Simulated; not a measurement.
Level of theory: DFT PBE, scalar-relativistic, plane waves, PAW. Settings: cutoff 420 eV, Γ-centred meshes spaced at most about 0.3 Å⁻¹, and about 0.25 Å⁻¹ or finer for metals (2π included), Gaussian smearing. No spin polarisation.

All energies are static (0 K, no zero-point motion).

Two forms of MgSi3N were relaxed alike.

A.

Space group Cmmm (No. 65). a = 4.649 Å, b = 8.253 Å, c = 5.169 Å, α = 90.00°, β = 90.00°, γ = 90.00°
```tsv
atom	site	symmetry	x	y	z
Mg	2d	mmm	0.0000	0.0000	0.5000
Si	4i	m2m	0.0000	0.2901	0.0000
Si	2a	mmm	0.0000	0.0000	0.0000
N	2b	mmm	0.5000	0.0000	0.0000
```

B.

Space group Pm-3m (No. 221). a = 4.159 Å, b = 4.159 Å, c = 4.159 Å, α = 90.00°, β = 90.00°, γ = 90.00°
| atom | site | symmetry | x | y | z |
| --- | --- | --- | --- | --- | --- |
| Mg | 1a | m-3m | 0.0000 | 0.0000 | 0.0000 |
| Si | 3c | 4/mm.m | 0.0000 | 0.5000 | 0.5000 |
| N | 1b | m-3m | 0.5000 | 0.5000 | 0.5000 |

Task: Which is lower in energy, and by how much?

Result: A is lower, by 119 meV/atom. A has space group Cmmm (No. 65), 19.8 Å³/atom and no gap on its mesh; B has the antiperovskite type, space group Pm-3m (No. 221), 14.4 Å³/atom and no gap. Counting Mg or Si atoms around N (for each partner element, those within 1.25 times its shortest distance or 1.15 times the sum of covalent radii, where it is the nearest in units of that sum or under 1.3), A has N 2 and B has N 6. A holds Si–Si nets (shortest 2.39 Å); in B the shortest Si–Si distance is 2.94 Å. The lower one is the more open, so pressure narrows the difference. Even the lower one lies +0.48 eV/atom against the reference forms of the elements (uncorrected), so neither is stable at this level. In A, Mg has 2 Si at 2.58 Å; around Si on a site of symmetry m2m lie 1 N at 1.73 Å, 3 Si at 2.39–2.42 Å and 2 Si at 2.90 Å; N has 2 Si at 1.73 Å and 2 Si at 2.32 Å; 1 more site not described. In B, Mg is surrounded by 12 Si at 2.94 Å; Si has 2 N at 2.08 Å, 4 Mg at 2.94 Å and 8 Si at 2.94 Å; N is surrounded by 6 Si at 2.08 Å. Both come from invented guesses. The lowest form computed isn't among them: it has space group Pm (No. 6), 16.4 Å³/atom and lies 0.53 eV/atom below the best shown.

Cells relaxed within their symmetry can be saddle points. Some types were kept out of the candidates beforehand, so the set may lack a known form.

The preference for A follows from silicon's need for directional covalent bonds. Even if Mg gives up both valence electrons, N needs only one more to complete its octet, so silicon keeps most of its own for Si–Si bonding. A uses them in nets with contacts from 2.39 Å, close to the bond in elemental silicon, and gives N two short Si–N bonds. The antiperovskite instead spreads N over six stretched contacts of 2.08 Å and leaves silicon without a normal Si–Si bond. That type suits electropositive metals around the anion better than silicon.

A is still a poor compromise: its silicon and nitrogen lie in flat layers, whereas silicon favours tetrahedral surroundings and nitrogen usually binds three silicon atoms in nitrides. This probably contributes to its high energy. The much lower Pm form shows that the ordering of A and B says little about the preferred structure of MgSi3N. Even that form would have to compete with silicon nitride, magnesium silicide and ternary nitrides, a stricter test than the elements.
